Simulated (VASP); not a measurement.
# BN: band gap with a hybrid functional, by functional and valence electrons counted for the screening

BN, F-43m (no. 216), 2 atoms in the cell.

| Functional | Valence electrons counted for the screening | Gap, path and mesh (eV) | Direct gap, path and mesh (eV) | Gap on the mesh (eV) | Direct gap at Γ (eV) |
|---|---|---|---|---|---|
| dielectric-dependent range-separated hybrid (a quarter at short range) | 8 | 6.26 | 10.97 | 6.26 | 10.97 |
| revTPSSh | – | 5.14 | 10.13 | 5.14 | 10.13 |
| X3LYP (libxc) | – | 6.67 | 11.06 | 6.67 | 11.06 |
| O3LYP (libxc) | – | 5.54 | 10.03 | 5.54 | 10.03 |

## Input of the first row

INCAR.step1:
```
SYSTEM = BN
PREC     = Accurate       ! precision mode
ENCUT    = 450            ! plane-wave cutoff, eV
EDIFF    = 1E-8           ! SCF threshold, eV
ISMEAR   = 0              ! smearing method
SIGMA    = 0.02           ! smearing width, eV
LREAL    = .FALSE.        ! projectors in reciprocal space
LASPH    = .TRUE.         ! aspherical terms in the spheres
GGA_COMPAT= .FALSE.      
ALGO     = Normal         ! electronic algorithm
NELM     = 150            ! most SCF steps
ISIF     = 2              ! what is computed and relaxed
LWAVE    = .FALSE.        ! write WAVECAR
LCHARG   = .FALSE.        ! write CHGCAR
GGA      = PE             ! functional
LEPSILON = .TRUE.         ! dielectric tensor by DFPT
KPAR     = 4             
```

INCAR.step2, as INCAR.step1 but for:
```
- EDIFF = 1E-8
- LWAVE = .FALSE.
- LEPSILON = .TRUE.
+ EDIFF = 1E-5
+ LWAVE = .TRUE.
+ NBANDS = 11
```

INCAR.step3, as INCAR.step2 but for:
```
- EDIFF = 1E-5
- LWAVE = .TRUE.
+ EDIFF = 1E-6
+ LWAVE = .FALSE.
+ ISTART = 1
+ LHFCALC = .TRUE.
+ LMODELHF = .TRUE.
+ AEXX = 0.2167
+ BEXX = 0.25
+ HFSCREEN = 1.276
+ PRECFOCK = Fast
+ HFRCUT = -1
```

KPOINTS.step1:
```
k-points
0
Gamma
  14 14 14
```

KPOINTS.step2:
```
k-points
0
Gamma
  8 8 8
```

KPOINTS_OPT:
```
path GXWKGLUWLK,UX
6
line-mode
reciprocal
 0.0000000000  0.0000000000  0.0000000000  G
 0.5000000000  0.0000000000  0.5000000000  X

 0.5000000000  0.0000000000  0.5000000000  X
 0.5000000000  0.2500000000  0.7500000000  W

 0.5000000000  0.2500000000  0.7500000000  W
 0.3750000000  0.3750000000  0.7500000000  K

 0.3750000000  0.3750000000  0.7500000000  K
 0.0000000000  0.0000000000  0.0000000000  G

 0.0000000000  0.0000000000  0.0000000000  G
 0.5000000000  0.5000000000  0.5000000000  L

 0.5000000000  0.5000000000  0.5000000000  L
 0.6250000000  0.2500000000  0.6250000000  U

 0.6250000000  0.2500000000  0.6250000000  U
 0.5000000000  0.2500000000  0.7500000000  W

 0.5000000000  0.2500000000  0.7500000000  W
 0.5000000000  0.5000000000  0.5000000000  L

 0.5000000000  0.5000000000  0.5000000000  L
 0.3750000000  0.3750000000  0.7500000000  K

 0.6250000000  0.2500000000  0.6250000000  U
 0.5000000000  0.0000000000  0.5000000000  X
```

POSCAR:
```
BN
1.0
    0.0000000000      1.8130010000      1.8130010000
    1.8130010000      0.0000000000      1.8130010000
    1.8130010000      1.8130010000      0.0000000000
N B
1 1
Direct
    0.2500000000      0.2500000000      0.2500000000
    0.0000000000      0.0000000000      0.0000000000
```

Commands (each step's output is kept before the next begins):
```
cat potpaw_PBE.64/N/POTCAR potpaw_PBE.64/B/POTCAR > POTCAR
cp INCAR.step1 INCAR
cp KPOINTS.step1 KPOINTS
mpirun -np 4 vasp_std > vasp.out
rm WAVECAR CHG
cp INCAR.step2 INCAR
cp KPOINTS.step2 KPOINTS
mpirun -np 4 vasp_std > vasp.out
cp INCAR.step3 INCAR
mpirun -np 4 vasp_std > vasp.out
```

VASP 6.6.1 took 245 s on 4 cores (Intel Xeon Platinum 8488C (Sapphire Rapids)), a shared host.
